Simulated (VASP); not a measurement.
# TiAl (an interface model) in VASP: notebook

The runs below take TiAl (an interface model) through single point, relaxation of the atoms, with PBEsol.

Everything below comes from runs of VASP 6.6.1. Logs are shortened: lines on timing, memory, paths and dates and some standing lists are left out, and cuts for length are marked.

## 1. Starting point

The cell holds a interface, 8 atoms: a = 2.898 Å, b = 2.898 Å, c = 28.434 Å, α = 90.00°, β = 90.00°, γ = 120.00°.

The cell was built by a generator and needn't be a form met in nature.

## 2. Single point, PBEsol

INCAR reads:

```
SYSTEM = TiAl
PREC = Accurate
ENCUT = 520
EDIFF = 1E-7
ISMEAR = 1
SIGMA = 0.1
LREAL = .FALSE.
LASPH = .TRUE.
NELM = 100
ALGO = Fast
ISIF = 2
LWAVE = .FALSE.
LCHARG = .TRUE.
LDIPOL = .TRUE.
IDIPOL = 3
DIPOL = 0.5 0.5 0.497
GGA = PS
LELF = .TRUE.
LVHAR = .TRUE.
LVACPOTAV = .TRUE.
NBANDS = 40
```

KPOINTS reads:

```
regular mesh
0
G
  15 15 1
  0 0 0
```

POSCAR reads:

```
TiAl
1.0
    2.8980720095      0.0000000000      0.0000000000
   -1.4490360048      2.5098039822      0.0000000000
    0.0000000000      0.0000000000     28.4342552129
Ti Al
4 4
Direct
    0.3333333333      0.6666666667      0.2110130881
    0.6666666667      0.3333333333      0.2861243799
    0.3333333333      0.6666666667      0.3699981801
    0.6666666667      0.3333333333      0.4474580700
    0.6666666667      0.3333333333      0.5441533430
    0.3333333333      0.6666666667      0.6251512055
    0.0000000000      1.0000000000      0.7062037848
    0.6666666667      0.3333333333      0.7882124116
```

Potentials or basis: VASP PAW PBE potentials, release 64 (Ti_sv, Al).

The run is started by

```console
cat potpaw_PBE.64/Ti_sv/POTCAR potpaw_PBE.64/Al/POTCAR > POTCAR
mpirun -np 1 vasp_std > vasp.out
```

OUTCAR:

```text
SYSTEM = TiAl
   PREC = Accurate
   ENCUT = 520
   EDIFF = 1E-7
   ISMEAR = 1
   LREAL = .FALSE.
   LASPH = .TRUE.
   NELM = 100
   ISIF = 2
   GGA = PS

 ion  position               nearest neighbor table
   1  0.333  0.667  0.211-   2 2.71   2 2.71   2 2.71
   2  0.667  0.333  0.286-   1 2.71   1 2.71   1 2.71   3 2.91   3 2.91   3 2.91
   3  0.333  0.667  0.370-   4 2.77   4 2.77   4 2.77   2 2.91   2 2.91   2 2.91
   4  0.667  0.333  0.447-   5 2.75   3 2.77   3 2.77   3 2.77
   5  0.667  0.333  0.544-   4 2.75   6 2.85   6 2.85   6 2.85
   6  0.333  0.667  0.625-   5 2.85   5 2.85   5 2.85   7 2.85   7 2.85   7 2.85
   7  0.000  0.000  0.706-   6 2.85   6 2.85   6 2.85   8 2.87   8 2.87   8 2.87
   8  0.667  0.333  0.788-   7 2.87   7 2.87   7 2.87

  LATTYP: Found a hexagonal cell.
 ALAT       =     2.8980720095
 C/A-ratio  =     9.8114384735

  Lattice vectors:

 A1 = (   2.8980720095,   0.0000000000,   0.0000000000)
 A2 = (  -1.4490360048,   2.5098039822,   0.0000000000)
 A3 = (   0.0000000000,   0.0000000000,  28.4342552129)

Analysis of symmetry for initial positions (statically):
=====================================================================
 Subroutine PRICEL returns:
 Original cell was already a primitive cell.

 Routine SETGRP: Setting up the symmetry group for a
 hexagonal supercell.

 Subroutine GETGRP returns: Found  6 space group operations
 (whereof  6 operations were pure point group operations)
 out of a pool of 24 trial point group operations.

The static configuration has the point symmetry C_3v.

Analysis of symmetry for dynamics (positions and initial velocities):
=====================================================================
 Subroutine PRICEL returns:
 Original cell was already a primitive cell.

 Routine SETGRP: Setting up the symmetry group for a
 hexagonal supercell.

 Subroutine GETGRP returns: Found  6 space group operations
 (whereof  6 operations were pure point group operations)
 out of a pool of 24 trial point group operations.

The dynamic configuration has the point symmetry C_3v.

 Subroutine INISYM returns: Found  6 space group operations
 (whereof  6 operations are pure point group operations),
 and found     1 'primitive' translations

----------------------------------------------------------------------------------------

                                     Primitive cell

  volume of cell :     206.8192

  direct lattice vectors                    reciprocal lattice vectors
     2.898072009  0.000000000  0.000000000     0.345056988  0.199218745  0.000000000
    -1.449036005  2.509803982  0.000000000     0.000000000  0.398437490  0.000000000
     0.000000000  0.000000000 28.434255213     0.000000000  0.000000000  0.035168848

  length of vectors
     2.898072009  2.898072010 28.434255213     0.398437490  0.398437490  0.035168848

  position of ions in fractional coordinates (direct lattice)
     0.333333333  0.666666667  0.211013088
     0.666666667  0.333333333  0.286124380
     0.333333333  0.666666667  0.369998180
     0.666666667  0.333333333  0.447458070
     0.666666667  0.333333333  0.544153343
     0.333333333  0.666666667  0.625151206
     0.000000000  0.000000000  0.706203785
     0.666666667  0.333333333  0.788212412

  ion indices of the primitive-cell ions
   primitive index   ion index
                 1           1
                 2           2
                 3           3
                 4           4
                 5           5
                 6           6
                 7           7
                 8           8

----------------------------------------------------------------------------------------

 KPOINTS: regular mesh

Automatic generation of k-mesh.
 Grid dimensions read from file:
 generate k-points for:   15   15    1

 Generating k-lattice:

  Cartesian coordinates                     Fractional coordinates (reciprocal lattice)
     0.023003799  0.013281250  0.000000000     0.066666667  0.000000000  0.000000000
     0.000000000  0.026562499  0.000000000     0.000000000  0.066666667  0.000000000
     0.000000000  0.000000000  0.035168848     0.000000000  0.000000000  1.000000000

  Length of vectors
     0.026562499  0.026562499  0.035168848

  Shift w.r.t. Gamma in fractional coordinates (k-lattice)
     0.000000000  0.000000000  0.000000000

 Subroutine IBZKPT returns following result:
 ===========================================

 Found     27 irreducible k-points:

 Following reciprocal coordinates:
            Coordinates               Weight
  0.000000  0.000000  0.000000      1.000000
  0.066667 -0.000000  0.000000      6.000000
  0.133333 -0.000000  0.000000      6.000000
  0.200000  0.000000  0.000000      6.000000
  0.266667 -0.000000  0.000000      6.000000
  0.333333  0.000000  0.000000      6.000000
[... 16 lines left out ...]
  0.333333  0.200000  0.000000     12.000000
  0.400000  0.200000  0.000000      6.000000
 [... further k-points ...]
   k-points           NKPTS =     27   k-points in BZ     NKDIM =     27   number of bands    NBANDS=     40
   number of dos      NEDOS =    301   number of ions     NIONS =      8
   total plane-waves  NPLWV = 124416
   dimension x,y,z NGX =    24 NGY =   24 NGZ =  216
   dimension x,y,z NGXF=    48 NGYF=   48 NGZF=  432
   ions per type =               4   4
   NGX,Y,Z   is equivalent  to a cutoff of  13.77, 13.77, 12.63 a.u.
   NGXF,Y,Z  is equivalent  to a cutoff of  27.53, 27.53, 25.26 a.u.
 SYSTEM =  TiAl
   PREC   = accura    normal or accurate (medium, high low for compatibility)
   ISTART =      0    job   : 0-new  1-cont  2-samecut
   ICHARG =      2    charge: 1-file 2-atom 10-const
   ISPIN  =      1    spin polarized calculation?
   LNONCOLLINEAR =      F non collinear calculations
   LSORBIT =      F    spin-orbit coupling
   LASPH  =      T    aspherical Exc in radial PAW
   ENCUT  =  520.0 eV  38.22 Ry    6.18 a.u.   5.39  5.39 52.87*2*pi/ulx,y,z
   NELM   =    100;   NELMIN=  2; NELMDL= -5     # of ELM steps
   EDIFF  = 0.1E-06   stopping-criterion for ELM
   LREAL  =      F    real-space projection
   EDIFFG = 0.1E-05   stopping-criterion for IOM
   NSW    =      0    number of steps for IOM
   IBRION =     -1    ionic relax: 0-MD 1-quasi-New 2-CG
   NFREE  =      0    steps in history (QN), initial steepest desc. (CG)
   ISIF   =      2    stress and relaxation
   ISYM   =      2    0-nonsym 1-usesym 2-fastsym
   POTIM  = 0.5000    time-step for ionic-motion
   TEBEG  =    0.0;   TEEND  =   0.0 temperature during run
   PSTRESS=    0.0 pullay stress
   NELECT =      60.0000    total number of electrons
   NUPDOWN=      -1.0000    fix difference up-down
   EMIN   =  10.00;   EMAX   =-10.00  energy-range for DOS
   EFERMI =   0.00;   METHOD = LEGACY
   ISMEAR =     1;   SIGMA  =   0.10  broadening in eV -4-tet -1-fermi 0-gaus
   EFERMI_NEDOS =   21; number of points for ismear=-14 and -15
   IALGO  =     68    algorithm
   IMIX   =      4    mixing-type and parameters
     AMIX     =   0.40;   BMIX     =  1.00
     AMIX_MAG =   1.60;   BMIX_MAG =  1.00
  volume/ion in A,a.u.               =      25.85       174.46
  Fermi-wavevector in a.u.,A,eV,Ry     =   1.083748  2.047987 15.980175  1.174510
  Thomas-Fermi vector in A             =   2.219821
   LORBIT       =      0    0 simple, 1 ext, 2 COOP (PROOUT), +10 PAW based schemes
   GGA     = PS    functional components
   LHFCALC =     F    Hartree Fock is set to
   AEXX    =    0.0000 exact exchange contribution
   IVDW    =     0    specifies the selected vdW correction
   LEPSILON=     F    determine dielectric tensor
   LRPA    =     F    only Hartree local field effects (RPA)
 non-spin polarized calculation
 RMM-DIIS sequential band-by-band and
 Methfessel and Paxton  Order N= 1 SIGMA  =   0.10
  energy-cutoff  :      520.00
  volume of cell :      206.82
 maximum number of plane-waves:      5653
 NGX is ok and might be reduce to    24
   NGX = 11   NGY = 11   NGZ =105

 dipolmoment           0.000000      0.000000      0.074986 electrons x Angstroem

 number of electron      59.9999993 magnetization

 dipolmoment           0.000000      0.000000     -0.011897 electrons x Angstroem

 Free energy of the ion-electron system (eV)
  ---------------------------------------------------
  ext. energy  EPLUGINS =         0.00000000
  ---------------------------------------------------
  free energy    TOTEN  =       -47.68342465 eV

  energy without entropy =      -47.67807444  energy(sigma->0) =      -47.68164125

 E-fermi :   3.8858     XC(G=0):  -7.8684

 val. band max:        3.8790918224   @ k =   0.2000   0.0000   0.0000
 cond. band min:       3.8921031236   @ k =   0.3333   0.2000   0.0000
 fundamental gap:      0.0130113012
 Fermi energy:         3.8857749709

 k-point     1 :       0.0000    0.0000    0.0000
  band No.  band energies     occupation
      1     -52.7624      2.00000
      2     -52.7411      2.00000
      3     -52.5914      2.00000
      4     -52.4830      2.00000
      5     -29.4162      2.00000
      6     -29.3116      2.00000
[... 32 lines left out ...]
     39       5.8840     -0.00000
     40       5.8889      0.00000

 k-point     2 :       0.0667   -0.0000    0.0000
  band No.  band energies     occupation
      1     -52.7580      2.00000
      2     -52.7367      2.00000
      3     -52.5881      2.00000
      4     -52.4803      2.00000
      5     -29.4074      2.00000
      6     -29.3074      2.00000
[... 935 lines left out ...]
     39       5.2886     -0.00000
     40       5.3740     -0.00000

 k-point    24 :       0.4000    0.2000    0.0000
  band No.  band energies     occupation
      1     -52.6512      2.00000
      2     -52.6292      2.00000
      3     -52.5102      2.00000
      4     -52.4167      2.00000
      5     -29.3059      2.00000
      6     -29.2805      2.00000
[... 32 lines left out ...]
     39       5.3070     -0.00000
     40       5.4039     -0.00000

 [... further k-points ...]

------------------------ aborting loop because EDIFF is reached ----------------------------------------

  FORCE on cell =-STRESS in cart. coord.  units (eV):
  Direction    XX          YY          ZZ          XY          YZ          ZX
  --------------------------------------------------------------------------------------
  -------------------------------------------------------------------------------------
  Total       -3.1906299     -3.1906299     -0.0670188      0.0000000      0.0000000      0.0000000
  in kB      -24.7170238    -24.7170238     -0.5191781      0.0000000      0.0000000      0.0000000
  external PRESSURE =     -16.6510752 kB  Pullay stress =       0.0000000 kB

 VOLUME and BASIS-vectors are now :
 -----------------------------------------------------------------------------
  energy-cutoff  :      520.00
  volume of cell :      206.82
      direct lattice vectors                 reciprocal lattice vectors
     2.898072009  0.000000000  0.000000000     0.345056988  0.199218745  0.000000000
    -1.449036005  2.509803982  0.000000000     0.000000000  0.398437490  0.000000000
     0.000000000  0.000000000 28.434255213     0.000000000  0.000000000  0.035168848

 POSITION                                       TOTAL-FORCE (eV/Angst)
 -----------------------------------------------------------------------------------
     -0.00000      1.67320      6.00000         0.000000     -0.000000      0.018302
      1.44904      0.83660      8.13573        -0.000000      0.000000     -0.007526
     -0.00000      1.67320     10.52062        -0.000000      0.000000      0.001727
      1.44904      0.83660     12.72314         0.000000      0.000000     -0.012756
      1.44904      0.83660     15.47260         0.000000     -0.000000     -0.003370
     -0.00000      1.67320     17.77571        -0.000000      0.000000     -0.010207
      0.00000      0.00000     20.08038         0.000000     -0.000000      0.008037
      1.44904      0.83660     22.41223         0.000000     -0.000000      0.005793
 -----------------------------------------------------------------------------------
    total drift:                                0.000000     -0.000000      0.000372

  FREE ENERGIE OF THE ION-ELECTRON SYSTEM (eV)
  ---------------------------------------------------
  free  energy   TOTEN  =       -47.6834246471 eV

  energy  without entropy=      -47.6780744443  energy(sigma->0) =      -47.68164125

 vacuum level on the upper side and lower side of the slab         8.080         8.374
```

It took 14 min on 1 thread of Intel Xeon Platinum 8488C (Sapphire Rapids), shared host; peak memory 0.45 GiB.

Results:

```
Free energy                     : -47.6834 eV
Largest force                   : 0.018 eV/Å
Band gap on the k mesh          : none (metal or under the smearing width)
Work function of the upper face : 4.19 eV
Work function of the lower face : 4.49 eV
```

Forces in eV/Å, atoms in the order of the input:
```
Ti   0.000  0.000  0.018
Ti   0.000  0.000 -0.008
Ti   0.000  0.000  0.002
Ti   0.000  0.000 -0.013
Al   0.000  0.000 -0.003
Al   0.000  0.000 -0.010
Al   0.000  0.000  0.008
Al   0.000  0.000  0.006
```

Levels at points of the mesh, in eV from the Fermi level:
```csv
k point,band 26,band 27,band 28,band 29,band 30,band 31,band 32,band 33,band 34,band 35
"(0.00, 0.00, 0.00)",-0.68,-0.24,0.38,0.62,0.62,0.66,0.68,0.68,0.80,0.80
```

Caveat: the PAW data sets were made with another functional, which shifts forces and pressure a little.

## 3. Relaxation of the atoms, PBEsol

INCAR reads:

```
SYSTEM = TiAl
ALGO = Fast
DIPOL = 0.5 0.5 0.497
EDIFF = 1E-7
EDIFFG = -0.02
ENCUT = 520
GGA = PS
IBRION = 2
IDIPOL = 3
ISIF = 2
ISMEAR = 1
LASPH = .True.
LCHARG = .False.
LDIPOL = .True.
LREAL = .False.
LWAVE = .False.
NELM = 100
NSW = 90
PREC = Accurate
SIGMA = 0.1
```

KPOINTS reads:

```
k-points
0
Gamma
  15 15 1
  0 0 0
```

POSCAR reads:

```
TiAl
1.0
    2.8980720095      0.0000000000      0.0000000000
   -1.4490360048      2.5098039822      0.0000000000
    0.0000000000      0.0000000000     28.4342552129
Ti Al
4 4
Selective dynamics
Direct
    0.3333333333      0.6666666667      0.2110130881  F F F
    0.6666666667      0.3333333333      0.2858267223  T T T
    0.3333333333      0.6666666667      0.3686035947  T T T
    0.6666666667      0.3333333333      0.4457443004  T T T
    0.6666666667      0.3333333333      0.5426800289  T T T
    0.3333333333      0.6666666667      0.6252122801  T T T
    0.0000000000      1.0000000000      0.7084240165  T T T
    0.6666666667      0.3333333333      0.7917215192  T T T
```

Potentials or basis: VASP PAW PBE potentials, release 64 (Ti_sv, Al).

The run is started by

```console
cat potpaw_PBE.64/Ti_sv/POTCAR potpaw_PBE.64/Al/POTCAR > POTCAR
mpirun -np 1 vasp_std > vasp.out
```

Wall time 81 min (1 thread of Intel Xeon Platinum 8488C (Sapphire Rapids), shared host); peak memory 0.49 GiB.

The run converged. Its results:

| Property | Result |
| --- | --- |
| Free energy | -47.6833 eV |
| Energy gained by relaxing | 1.2 meV/atom |
| Ionic steps | 10 |
| Band gap on the k mesh | none (metal or under the smearing width) |

Step by step:
```
step  energy change (eV)  largest force (eV/Å)  pressure (GPa)
   1              0.0000                0.1090           -1.83
   2             -0.0016                0.0912           -1.83
   3             -0.0047                0.0980           -1.78
   4             -0.0036                0.2620           -1.68
   5             -0.0055                0.1417           -1.74
   6             -0.0073                0.1014           -1.75
   7             -0.0088                0.0710           -1.75
   8             -0.0094                0.0342           -1.74
   9             -0.0096                0.0311           -1.73
  10             -0.0098                0.0137           -1.74
```

Final structure:
```
Ti Al
1.0
     2.89807    0.00000    0.00000
    -1.44904    2.50980    0.00000
     0.00000    0.00000   28.43426
Ti Al
4 4
Direct
  0.33333 0.66667 0.21101
  0.66667 0.33333 0.28608
  0.33333 0.66667 0.37003
  0.66667 0.33333 0.44749
  0.66667 0.33333 0.54449
  0.33333 0.66667 0.62589
  0.00000 0.00000 0.70724
  0.66667 0.33333 0.78930
```

Levels at points of the mesh, in eV from the Fermi level:
```tsv
k point	band 28	band 29	band 30	band 31	band 32	band 33
(0.00, 0.00, 0.00)	0.38	0.62	0.62	0.67	0.68	0.68
```

Caveat: the PAW data sets were made with another functional, which shifts forces and pressure a little.
